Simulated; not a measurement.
Theory: DFT PBE, scalar-relativistic, plane waves, PAW. Settings: cutoff 420 eV, Γ-centred meshes spaced at most about 0.3 Å⁻¹, and about 0.25 Å⁻¹ or finer for metals (2π included), Gaussian smearing. Collinear spin in cells that started with moments and kept them past the coarse steps, no spin elsewhere.

Temperature and zero-point effects are left out. All come from trial cells, and lower structures may exist.

Question: Order these relaxed structures of TiAsS3 by energy, lowest first, with the energy over the lowest of them.
A.

```xyz
5
Lattice="4.6832 0.0000 0.0000 0.0000 4.6832 0.0000 0.0000 0.0000 4.6832" Properties=species:S:1:pos:R:3 pbc="T T T"
Ti    2.3416    2.3416    2.3416
As    0.0000    0.0000    0.0000
S     2.3416    0.0000    2.3416
S     0.0000    2.3416    2.3416
S     2.3416    2.3416    0.0000
```

B.

```xyz
5
Lattice="4.6304 0.0000 0.0000 0.0000 4.6304 0.0000 0.0000 0.0000 5.8566" Properties=species:S:1:pos:R:3 pbc="T T T"
Ti    2.3152    2.3152    3.4943
As    0.0000    0.0000    5.3208
S     2.3152    0.0000    4.3483
S     2.3152    2.3152    1.3962
S     0.0000    2.3152    4.3483
```

C.

```xyz
5
Lattice="4.6895 0.0000 0.0000 0.0000 4.6895 0.0000 0.0000 0.0000 4.6895" Properties=species:S:1:pos:R:3 pbc="T T T"
Ti    2.3448    2.3448    2.3448
As    0.0000    0.0000    0.0000
S     2.3448    0.0000    0.0000
S     0.0000    2.3448    0.0000
S     0.0000    0.0000    2.3448
```

Answer: B (0 meV/atom), A (450 meV/atom), C (841 meV/atom). Forms: B P4mm, no spin; A cubic perovskite type, Pm-3m, moments up to 0.0 μB; C cubic perovskite type, Pm-3m, moments up to 1.6 μB. Counting S atoms around As and Ti (those within 1.25 times the shortest such distance or 1.15 times the sum of covalent radii; a plus sign parts nearer from farther groups; the shortest distance is added where it exceeds 1.18 times the sum of covalent radii): B has Ti 1+4, As 4; A has Ti 6, As 12 from 3.3 Å; C has Ti 12 from 3.3 Å, As 6.

Weakly bound directions are ill-defined at this level, which has no dispersion term (P4mm), and this can change margins and order among such cells. In P4mm an odd number of electrons in the primitive cell allows no gap without spin; a larger cell or a magnetic state could open one. Another magnetic order may lie lower. Cells relaxed within their symmetry can be saddle points. Some candidate types were left out of the draw beforehand, so a known form may be missing.

Timing: 3 of the runs behind this (PBE cell relaxation; inputs of 5 atoms) took 36 s to 1.8 min of wall time each, on one thread of Arm Neoverse V1. Launch command: `dft run input.yaml --threads 1 --pin off --max-ram 2560MiB --backend cpu --events-out ev --progress --plain --runs-dir out`. The hosts were shared with other jobs. The program was a development build.
